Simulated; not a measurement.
The calculation used DFT PBE, scalar-relativistic, plane waves, PAW. All cells share a 420 eV cutoff and Γ-centred k meshes spaced at most about 0.3 Å⁻¹ (about 0.25 or finer for metals, 2π included). No spin polarisation.

Temperature and zero-point effects are left out.

Compare these two cells of Ca3Zn3Pd2, each relaxed at this level.

A.

```xyz
8
Lattice="7.2639 0.0000 0.0000 -3.6319 6.2907 0.0000 0.0000 0.0000 4.1204" Properties=species:S:1:pos:R:3 pbc="T T T"
Ca    1.8249    5.2474    0.0000
Ca   -1.8249    5.2474    0.0000
Ca    0.0000    2.0866    0.0000
Zn    5.0052    2.8898    2.0602
Zn    2.2586    2.8898    2.0602
Zn    3.6319    0.5112    2.0602
Pd    0.0000    0.0000    2.0602
Pd    3.6319    2.0969    0.0000
```

B.

```xyz
8
Lattice="3.7459 2.1627 3.9555 -3.7459 2.1627 3.9555 0.0000 -4.3254 3.9555" Properties=species:S:1:pos:R:3 pbc="T T T"
Ca    1.2261   -2.2018    3.9555
Ca    1.2938    2.1627    3.9555
Ca   -2.5199    0.0391    3.9555
Zn   -1.2213   -2.1154    5.9332
Zn    2.4427    0.0000    5.9332
Zn   -1.2213    2.1154    5.9332
Pd    0.0000    0.0000    9.9300
Pd    0.0000    0.0000    1.9364
```

Question: Which form is favoured at zero pressure, and by what margin per atom?

Answer: B is lower, by 150 meV/atom. A has space group P-6m2 (No. 187), 23.5 Å³/atom and no gap on its mesh; B has space group R32 (No. 155), 24.0 Å³/atom and no gap. Counting all near atoms (those within 1.25 times the shortest distance at each site; a plus sign parts nearer from farther groups), A has Ca 6+6, Zn 4+4, Pd 6 and B has Ca 10, Zn 2+2, Pd 3+3. In A, Ca has 2 Pd at 2.93 Å, 4 Zn at 3.16 Å, 4 Ca at 3.61–3.65 Å and 2 Pd at 3.63 Å; around Zn lie 2 Pd at 2.60 Å, 2 Zn at 2.75 Å and 4 Ca at 3.16 Å; around Pd on its first site lie 6 Ca at 2.93 Å; 1 more site not described. In B, Ca is surrounded by 4 Pd at 3.12–3.23 Å and 6 Zn at 3.15–3.21 Å; Zn has 2 Pd at 2.53 Å and 6 Ca at 3.15–3.21 Å; Pd has 3 Zn at 2.53 Å and 6 Ca at 3.12–3.23 Å. Both come from invented guesses.

Cells relaxed within their symmetry can be saddle points.
